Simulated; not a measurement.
A set of 12 reactions (ligand exchange), with CCSD(T)/CBS values in kJ/mol:

```tsv
reaction	ΔE
`FC[C]1=[C]([SiH3])[AlH]1` + `OBS` → `[SiH3]OBS` + `FC[C]1=[CH][AlH]1`	-61.8
`[OH][Ga]([Br])[Br]` + HBr → `[Br][Ga]([Br])[Br]` + H₂O	-68.1
`CBNCF` + `C=N` → `C=NBC` + `NCF`	25.5
`BNC[TeH]` + `BO` → `BOB` + `NC[TeH]`	51.9
`C[S][GeH]([CH3])[Cl]` + NH₃ → `[CH3][GeH]([NH2])[Cl]` + CH₃SH	30.0
`F[SiH]([AlH2])[GeH3]` + H–F → `F[SiH](F)[AlH2]` + GeH₄	-125.8
`[OH][GeH3]` + `NC=O` → `O=C[NH][GeH3]` + H₂O	-2.1
`[SiH3][Ge]([Cl])([Cl])[Cl]` + H–F → `[F][Ge]([Cl])([Cl])[Cl]` + SiH₄	-19.7
`C#CO[SiH2]F` + `CN[SiH3]` → `CN([SiH3])[SiH2]F` + `C#CO`	24.2
`F[C](F)(F)[SnH3]` + `O[SiH3]` → `[SiH3][O][SnH3]` + `FC(F)F`	-82.8
`[F][InH][GeH3]` + `NC=O` → `O=C[NH][GeH3]` + `[F][InH2]`	41.7
`[OH][Ga]([Cl])[O][SiH3]` + `[OH][Al]([Cl])[Cl]` → `[SiH3][O][Al]([Cl])[Cl]` + `[OH][Ga]([OH])[Cl]`	-9.0
```

Computed with an electronic-structure code on PBE0-D4/def2-TZVP structures; ΔE is electronic, products minus reactants. CCSD(T)/CBS adds triple-zeta CCSD(T) − MP2 to the extrapolated MP2 energy (def2 sets, frozen cores). This one scheme is used for every species. DFT in def2-TZVPP. B3LYP here is the variant with VWN-RPA as its local correlation; programs differ in this. def2 core potentials past Kr. For Br, Ga, Ge, In, Sn, Te outer-core shells are correlated without core-valence functions, which leaves a few kJ/mol of doubt a bond. Scalar relativity is left out up to krypton. One conformer a species, not always the lowest.

Give the mean, mean absolute and largest difference (level minus CCSD(T)/CBS, kJ/mol) for: PBE-D4, ωB97X-V, ωB97M-V, B2PLYP, r2SCAN, PBE0, B3LYP, HF/def2-TZVPP, SCS-MP2/def2-TZVPP, CCSD/def2-TZVPP, CCSD(T)/def2-TZVPP, SCS-MP2/def2-QZVPP, HF/CBS(def2), CCSD/CBS(def2). (Estimate.)

The calculation gave: 
```json
{"level": "PBE-D4", "mean": "6.0", "mean absolute": "10.3", "largest": "-20.1"}
{"level": "ωB97X-V", "mean": "-1.4", "mean absolute": "4.7", "largest": "-15.0"}
{"level": "ωB97M-V", "mean": "-0.7", "mean absolute": "4.1", "largest": "-11.5"}
{"level": "B2PLYP", "mean": "-1.5", "mean absolute": "5.8", "largest": "-14.7"}
{"level": "r2SCAN", "mean": "0.8", "mean absolute": "6.2", "largest": "-15.9"}
{"level": "PBE0", "mean": "2.9", "mean absolute": "5.8", "largest": "-12.5"}
{"level": "B3LYP", "mean": "-0.6", "mean absolute": "8.5", "largest": "16.9"}
{"level": "HF/def2-TZVPP", "mean": "-10.6", "mean absolute": "17.8", "largest": "-35.0"}
{"level": "SCS-MP2/def2-TZVPP", "mean": "-3.3", "mean absolute": "6.3", "largest": "-16.9"}
{"level": "CCSD/def2-TZVPP", "mean": "-2.1", "mean absolute": "4.7", "largest": "-12.7"}
{"level": "CCSD(T)/def2-TZVPP", "mean": "-0.9", "mean absolute": "3.3", "largest": "-10.5"}
{"level": "SCS-MP2/def2-QZVPP", "mean": "-3.1", "mean absolute": "5.4", "largest": "-12.7"}
{"level": "HF/CBS(def2)", "mean": "-11.5", "mean absolute": "19.0", "largest": "-38.4"}
{"level": "CCSD/CBS(def2)", "mean": "-1.2", "mean absolute": "2.4", "largest": "-4.4"}
```

The largest T1 diagnostic in the set is 0.016, for `[F][InH2]` (customary mark 0.02).

CCSD(T)/CBS is a level of theory with its own doubt, and the functionals carry their triple-zeta basis error, so these figures describe this set and don't rank the functionals.

Wall times of runs on species here (2 to 13 atoms): PBE-D4/def2-TZVPP single point (44 runs), 0.2 to 14 s each on 2 to 4 threads, plus one NVIDIA H100 GPU for one of the runs; B97M-V/def2-TZVPP single point (39 runs), 0.45 to 23 s each on 2 to 4 threads, plus one NVIDIA H100 GPU for one of the runs; wB97M-V/def2-TZVPP single point (44 runs), 0.55 to 35 s each on 2 to 4 threads, plus one NVIDIA H100 GPU for one of the runs; PBE0-D4/def2-TZVP relaxation (44 runs), 0.76 s to 4.6 min each on 2 to 4 threads, plus one NVIDIA H100 GPU for 3 of the runs; MP2/def2-QZVPP single point (27 runs), 4.2 to 58 s each on 2 to 4 threads, plus one NVIDIA H100 GPU for one of the runs; PBE0-D4/def2-TZVP vibrational analysis (39 runs), 0.8 s to 4.7 min each on 2 to 4 threads, plus one NVIDIA H100 GPU for 2 of the runs. They ran on various AMD EPYC, Arm Neoverse and Intel Xeon processors (where recorded). Some hosts and some GPUs were shared with other jobs. The program was a development build.
